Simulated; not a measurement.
All numbers below come from DFT PBE, scalar-relativistic, plane waves, PAW. All cells share a 420 eV cutoff and Γ-centred k meshes spaced at most about 0.3 Å⁻¹ (about 0.25 or finer for metals, 2π included). No spin polarisation.

Temperature and zero-point effects are left out.

Two forms of In2BAs3 were relaxed alike.

1.

```
CELL_PARAMETERS angstrom
2.51799 -6.33237 0.00000
2.51799 6.33237 0.00000
0.00000 0.00000 4.95546
ATOMIC_POSITIONS crystal
In 0.81785 0.18215 0.00000
In 0.18215 0.81785 0.00000
B 0.00000 0.00000 0.00000
As 0.00000 0.00000 0.50000
As 0.50000 0.50000 0.50000
As 0.50000 0.50000 0.00000
```

2.

```
CELL_PARAMETERS angstrom
4.26818 0.00000 0.00000
-2.13409 3.69635 0.00000
0.00000 0.00000 8.85731
ATOMIC_POSITIONS crystal
In 0.66667 0.33333 0.22385
In 0.66667 0.33333 0.77615
B 0.00000 0.00000 0.00000
As 0.00000 0.00000 0.50000
As 0.33333 0.66667 0.00000
As 0.33333 0.66667 0.50000
```

**Question.** Which is lower in energy, and by how much?

**Answer.** Cell 1 is lower, by 23 meV/atom. Cell 1 has space group Cmmm (No. 65), 26.3 Å³/atom and no gap on its mesh; cell 2 has space group P-6m2 (No. 187), 23.3 Å³/atom and no gap. The shortest distance is 2.31 Å (In–B) in cell 1 and 2.46 Å (B–As and As–As) in cell 2. Cell 1 and cell 2 both hold As–As nets. The lower one is the more open, so pressure narrows the difference. Even the lower one lies +0.61 eV/atom against the reference forms of the elements (uncorrected), so neither is stable at this level. In cell 1, In has 1 B at 2.31 Å; B is surrounded by 2 In at 2.31 Å and 4 As at 2.48–2.52 Å; As on its first site is surrounded by 2 B at 2.48 Å and 2 As at 2.52 Å; 2 more sites not described. In cell 2, around In lie 3 B at 3.16 Å, 3 As at 3.16 Å and 6 As at 3.47 Å; around B lie 3 As at 2.46 Å and 6 In at 3.16 Å; As on its first site is surrounded by 3 As at 2.46 Å and 6 In at 3.47 Å; 2 more sites not described. Both come from invented guesses. The lowest form computed isn't among them: it has space group P-4m2 (No. 115), 21.4 Å³/atom and lies 160 meV/atom below the best shown.

The k mesh leaves some 4 meV/atom of noise in the energy of each metallic cell. Cells relaxed within their symmetry can be saddle points. Some structure types and database cells were kept out of the candidates from the start, so a known form may be missing.
